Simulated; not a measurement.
# As (P6/mmm): notebook, part 2 of 2

The steps go on from the part before.

### 3 Band structure, PBEsol, spin-orbit coupling, no magnetisation

Input file input.yaml:

```yaml
crystal:
  lattice:
    - [4.5664, 0.0, 0.0]
    - [-2.2832, 3.95462, 0.0]
    - [0.0, 0.0, 2.83374]
  atoms:
    - { symbol: As, position: [0.33333, 0.66667, 0.0] }
    - { symbol: As, position: [0.66667, 0.33333, 0.0] }
hamiltonian:
  xc: pbesol
  pseudopotentials: { kind: paw_fr }
magnetization:
  noncollinear: true
  spin_orbit: true
kpoints:
  mp_grid: { grid: [7, 7, 9] }
  band_path:
    path:
      - [[0.0, 0.0, 0.0], [0.5, 0.0, 0.0], [0.3333333333, 0.3333333333, 0.0], [0.0, 0.0, 0.0], [0.0, 0.0, 0.5], [0.5, 0.0, 0.5], [0.3333333333, 0.3333333333, 0.5], [0.0, 0.0, 0.5]]
      - [[0.5, 0.0, 0.5], [0.5, 0.0, 0.0]]
      - [[0.3333333333, 0.3333333333, 0.0], [0.3333333333, 0.3333333333, 0.5]]
    npoints: 14
scf:
  occupations: { method: fermi_dirac, width: 0.05 }
  n_extra_bands: 6
output:
  forces: true
  stress: true
  eigenvalues: true
  fatbands: false
```

Potentials or basis: built-in PAW.

On the command line:

```
> dft run input.yaml --threads 2 --pin off --max-ram 5632MiB --backend cpu --events-out ev --progress --plain --runs-dir out
```

Log:

```text
Warning: the atoms were moved onto the symmetric positions of the space group found under crystal.symmetry.tolerance 1.0e-5 (fractional; no operation is sought that the atoms, as they stand in a round, miss by more than twice it, and no atom is moved by as much as it), and the run uses the moved positions. Before a round's move an operation carried an atom to 4.57e-5 Å from where it should land, the largest such distance. Atom 0 (counting from 0) moved farthest, by 2.64e-5 Å; the longest move in fractions of the cell, of whichever atom, is 0.47 of the tolerance, in 1 round. To run the atoms as typed, lower crystal.symmetry.tolerance until the operations that they miss are no longer found, or set crystal.symmetry.detect: false (a key that needs symmetry detection or time reversal refuses this as the deck is read). The positions used, in the order of the run's atom list: position: [0.3333333333333333, 0.6666666666666666, 0.0]; position: [0.6666666666666666, 0.3333333333333333, 0.0]; The lattice was moved too: crystal.lattice keeps the space group found at crystal.symmetry.tolerance 1.0e-5 only nearly: the operation that it misses by the most changes a squared length by the fraction 6.99e-7. The run uses the lattice that is a stretch of the typed one, with no rotation, onto the one that keeps every operation to a double's rounding (on a very oblique basis the stretch itself rounds by more); the deck's lattice vector that moved farthest moved by 9.22e-7 Å. To run the lattice as typed, set crystal.symmetry.tolerance under 6.99e-7, the least fraction by which an operation that the lattice misses changes a squared length (the same key also sets how far an atom may lie from its image, so lowering it can lose operations that the atoms keep only within it), or set crystal.symmetry.detect: false, as for the atoms. crystal.lattice made exact, in Å and degrees: [[4.566400921542771, 0.0, 0.0], [-2.2832004607713854, 3.9546192019207105, 0.0], [0.0, 0.0, 2.83374]]. Pasted over the deck's crystal.lattice, beside positions in fractional coordinates, it runs the same cell (given as lengths and angles, that cell in the form's own orientation, a rigid turn of the misfit's size from the one run here, for which a checkpoint.post_process_only pass over this run's state can be refused: where this run relaxes nothing, give such a pass this deck's own crystal.lattice, as typed; behind a relaxation, as crystal.lattice, the state's own cell, identity.cell in its checkpoint.json), and a matrix so pasted ends this notice, except on a very skew basis of the lattice, where the rounding of the pasted numbers themselves can read as a misfit: the cell is then moved again, and that move is told again. The lattice as run is in this notice's lattice.as_run_ang field (Run.prep()["deck_notices"] in Python, the deck_notice line of an events file, deck_notices of dft run --dry-run=json, or deck_notices in record.json in the deck's checkpoint.write directory).
Warning: RAYON_NUM_THREADS=2 ignored (pool sized by the plan → 2); use --threads N
scf.n_extra_bands = 6 over 30 filled bands (N_el = 30.0): the run solves 36 bands
Engine: dft, x86_64-unknown-linux-gnu
Pseudopotentials: kind: paw_fr
Pseudopotential: As, paw_fr, valence charge 15, recommended cutoff 420 eV (normal), As.paw#standard-fr
Functional definition: PBEsol
  exchange = pbesol_x
  correlation = pbesol_c
non-collinear run that drives no moment, with spin-orbit: no starting moment large enough to seed its density (crystal.atoms[].spin), no starting occupations that ask for one, no magnetisation constraint and no magnetic field, so the semilocal B_xc is pinned to zero
Crystal: 2 atoms, lattice volume = 51.173 Å³
Basis set: ecut = 420 eV, 975 PW (Γ), exchange–correlation on 64×64×40 points (8 copies of the dense FFT grid, shifted against one another)
Bands: 36, of which v1, the nominal top of the filled ones, is band 30 counted from 1 (29 counted from 0)
Symmetry: 24 space group operations + 24 with time reversal
Magnetic group: BNS 191.234 (UNI 1464), of the structure as read, at distance tolerance 3.7e-5 Å
k-points: 40 of 441
Projection manifold: j_resolved (fully-relativistic pseudo-atomic orbitals)
Non-local potential: As, projectors of the file, l = 0: 2, l = 1: 4, l = 2: 6, l = 3: 2
PAW form: soft (Blöchl's): semilocal exchange-correlation on the pseudo side does not see the compensation charge
PAW frozen core: As, regenerated for the run's functional, and the local potential with it (the file was generated under x = pbe(κ = 0.804, μ = 0.2195149727645171), c = pbe(β = 0.06672455060314922))
PAW one-centre angular grid: As, 590 points (default); XC on 64 Gauss nodes
Initial density: superposition of atomic densities (chi_scale 0.1, normalization cell)
Initial wavefunctions: pseudopotential atomic-orbital guess
Functional: x = pbesol(κ = 0.804, μ = 0.12345679012345678), c = pbesol(β = 0.046)
SCF iter   1: F=—  HF=-9625.833809 eV  |F-HF|=—  |Δ(HF+E_count)|=         —  Δρ=1.69e-2  dr2=1.58e-1  dr2_m=0.00e0 (ungated)  ethr=3.10e-3  |M|=0.00e0 ∫|m|=0.00e0 μB  |m|>n=0.0e0 m-floor=0.0e0 τ_xc=0.0e0  β_m=0.30  ⟨swp⟩=7.3  Hψ=3189  notcnv=0
preconditioner: auto → none  [insulator: Δε(μ)=0.185 eV  Ē_g=8.848 eV  σ=0.050 eV  W_gap=0.73  n_scr=8 (ndim 8)  ℏωp=16.4 eV  f_vac=0.101  D(μ)=0.60/eV (n_scr^D=0)  ε∞_Penn≈4.4]
SCF iter   2: F=—  HF=-9625.808553 eV  |F-HF|=—  |Δ(HF+E_count)|=   2.53e-2  Δρ=1.12e-2  dr2=6.55e-2  dr2_m=0.00e0 (ungated)  ethr=5.28e-4  |M|=0.00e0 ∫|m|=0.00e0 μB  |m|>n=0.0e0 m-floor=0.0e0 τ_xc=0.0e0  β_m=0.57  ⟨swp⟩=1.9  Hψ=944  notcnv=0  defer=10
SCF iter   3: F=—  HF=-9625.793527 eV  |F-HF|=—  |Δ(HF+E_count)|=   1.50e-2  Δρ=8.54e-4  dr2=1.76e-4  dr2_m=0.00e0 (ungated)  ethr=2.18e-4  |M|=0.00e0 ∫|m|=0.00e0 μB  |m|>n=0.0e0 m-floor=0.0e0 τ_xc=0.0e0  β_m=0.62  ⟨swp⟩=2.0  Hψ=955  notcnv=0  defer=22
SCF iter   4: F=—  HF=-9625.793554 eV  |F-HF|=—  |Δ(HF+E_count)|=   2.70e-5  Δρ=2.30e-4  dr2=1.86e-5  dr2_m=0.00e0 (ungated)  ethr=5.85e-7  |M|=0.00e0 ∫|m|=0.00e0 μB  |m|>n=0.0e0 m-floor=0.0e0 τ_xc=0.0e0  β_m=0.57  ⟨swp⟩=2.0  Hψ=1261  notcnv=0  defer=22
SCF iter   5: F=—  HF=-9625.793546 eV  |F-HF|=—  |Δ(HF+E_count)|=   8.22e-6  Δρ=7.18e-5  dr2=1.51e-6  dr2_m=0.00e0 (ungated)  ethr=6.19e-8  |M|=0.00e0 ∫|m|=0.00e0 μB  |m|>n=0.0e0 m-floor=0.0e0 τ_xc=0.0e0  β_m=0.77  ⟨swp⟩=2.0  Hψ=1305  notcnv=0  defer=22
SCF iter   6: F=-9625.793547 eV  HF=-9625.793547 eV  |F-HF|=1.93e-9  |Δ(HF+E_count)|=   6.31e-7  Δρ=8.37e-6  dr2=2.60e-8  dr2_m=0.00e0 (ungated)  ethr=3.33e-10  |M|=0.00e0 ∫|m|=0.00e0 μB  |m|>n=0.0e0 m-floor=0.0e0 τ_xc=0.0e0  ⟨swp⟩=3.9  Hψ=3016  notcnv=0
SCF 1 converged in 6 iterations: F = -9625.793547 eV  dr2 = 2.60e-8
NSCF: frozen V_eff on 129 k-points
SCF converged after 6 iterations
Magnetization: |M| = 0.0000 μB,  M = (+0.0000, +0.0000, +0.0000) μB
Absolute magnetization: 0.0000 μB (∫|m|)
  site 0: m = (+0.0000, +0.0000, +0.0000) μB, |m| = 0.0000 μB  (R = 1.09 Å)
  site 1: m = (+0.0000, +0.0000, +0.0000) μB, |m| = 0.0000 μB  (R = 1.09 Å)
Free energy (F): -9625.793547 eV
Harris-Foulkes:  -9625.793547 eV  (|F-HF|=1.93e-9)
Internal energy: -9625.787753 eV  (E = F + TS)
E sigma→0 (E₀):  -9625.790650 eV
Entropy (-TS):   -0.005793 eV (-2.897 meV/atom)
Fermi energy:    8.086524 eV
--- Per-component energies (eV) ---
  E_band       = -537.791630
  E_kinetic    = 203.456235
  E_local      = -3860.581459  (includes V_loc(G=0)·N_el)
  E_nonlocal   = -1336.643077
  E_hartree    = 2074.371903
  E_xc         = -156.432524
  E_vxc        = -157.067799  (∫ρ·V_xc dr)
  E_paw        = -3585.052041  (= ΣΔE_a)
  E_vpaw       = 464.309614  (= ΣTr[D̂ρ^β])
  E_aug_tail   = 0.000016  (compensation charges beyond the density's cutoff)
  E_ewald      = -2966.846618
  E_core_change = 1.939811  (= ΣΔE_core)
  E_smearing   = -0.005793  (= −TS)
  E_closure    = 0.000000  (closes the sum)
  Σ components = -9625.793547   (vs F -9625.793547, Δ=0.00e0)
--- Forces (eV/Å), atoms counted from 1 ---
  atom   1  As     0.00000000     0.00000000     0.00000000
  atom   2  As     0.00000000    -0.00000000     0.00000000
  max |Σ_I F_I| component: 0.00e0 eV/Å
--- Stress (GPa, compression-positive) ---
       -3.637583      -0.000000       0.000000
        0.000000      -3.637583       0.000000
        0.000000       0.000000      -1.072002
  P = ⅓ Tr σ = -2.7824 GPa (-27.824 kbar)
--- Band table (eV; the first three rows and the last of 40) ---
  k-point 0: bands = ["-28.3697", "-28.3697", "-28.3420", "-28.3420", "-28.3338", "-28.3338", "-28.3275", "-28.3275", "-27.6568", "-27.6568", "-27.6164", "-27.6164", "-27.6159", "-27.6159", "-27.6045", "-27.6045", "-27.5980", "-27.5980", "-27.5918", "-27.5918", "-6.0180", "-6.0180", "-0.4106", "-0.4106", "3.8518", "3.8518", "4.0342", "4.0342", "8.1400", "8.1400", "8.2933", "8.2933", "11.4154", "11.4154", "12.6292", "12.6292"]
  k-point 1: bands = ["-28.3698", "-28.3698", "-28.3423", "-28.3423", "-28.3319", "-28.3319", "-28.3262", "-28.3262", "-27.6566", "-27.6566", "-27.6158", "-27.6158", "-27.6134", "-27.6134", "-27.6064", "-27.6064", "-27.5945", "-27.5945", "-27.5934", "-27.5934", "-5.8238", "-5.8238", "-0.2112", "-0.2112", "4.0238", "4.0238", "4.2087", "4.2087", "8.3188", "8.3188", "8.4831", "8.4831", "9.4637", "9.4637", "12.8598", "12.8598"]
  k-point 2: bands = ["-28.3702", "-28.3702", "-28.3430", "-28.3430", "-28.3274", "-28.3274", "-28.3231", "-28.3231", "-27.6560", "-27.6560", "-27.6152", "-27.6152", "-27.6111", "-27.6111", "-27.6056", "-27.6056", "-27.5973", "-27.5973", "-27.5855", "-27.5855", "-5.2616", "-5.2616", "0.3737", "0.3737", "4.5064", "4.5064", "4.7000", "4.7000", "6.4953", "6.4953", "8.8750", "8.8750", "9.0271", "9.0271", "11.1679", "11.1679"]
  k-point 39: bands = ["-28.3622", "-28.3622", "-28.3575", "-28.3575", "-28.3188", "-28.3188", "-28.3171", "-28.3171", "-27.6471", "-27.6471", "-27.6401", "-27.6401", "-27.6119", "-27.6119", "-27.5993", "-27.5993", "-27.5786", "-27.5786", "-27.5711", "-27.5711", "-2.0969", "-2.0969", "-1.2277", "-1.2277", "3.7056", "3.7056", "4.3734", "4.3734", "4.5215", "4.5215", "9.2750", "9.2750", "10.5879", "10.5879", "11.4457", "11.4457"]
```

Run time: 8.4 s. Hardware: 2 threads of Intel Xeon 6975P-C (Granite Rapids), shared host; peak memory 0.54 GiB.

Results:

| Property | Result |
| --- | --- |
| Free energy | -9625.7935 eV |
| Pressure | -2.8 GPa |
| Band gap on the k mesh | none (metal or under the smearing width) |

Levels at the corners of the path, in eV from the Fermi level:
| point | band 28 | band 29 | band 30 | band 31 | band 32 | band 33 |
| --- | --- | --- | --- | --- | --- | --- |
| Γ | -4.05 | 0.05 | 0.05 | 0.21 | 0.21 | 3.33 |
| M | -3.09 | 2.39 | 2.39 | 3.59 | 3.59 | 4.38 |
| K | -0.30 | -0.11 | -0.11 | 3.98 | 3.98 | 4.87 |
| Γ | -4.05 | 0.05 | 0.05 | 0.21 | 0.21 | 3.33 |
| A | -2.31 | -2.05 | -2.05 | -1.46 | -1.46 | 2.36 |
| L | -3.59 | -2.94 | -2.94 | -0.55 | -0.55 | 4.52 |
| H | -4.26 | -3.63 | -3.63 | 1.93 | 1.93 | 2.17 |
| A | -2.31 | -2.05 | -2.05 | -1.46 | -1.46 | 2.36 |
| L | -3.59 | -2.94 | -2.94 | -0.55 | -0.55 | 4.52 |
| M | -3.09 | 2.39 | 2.39 | 3.59 | 3.59 | 4.38 |
| K | -0.30 | -0.11 | -0.11 | 3.98 | 3.98 | 4.87 |
| H | -4.26 | -3.63 | -3.63 | 1.93 | 1.93 | 2.17 |

Caveat: the PAW data sets come from PBE, with cores solved anew for the run's functional, which leaves a small shift of forces and pressure.
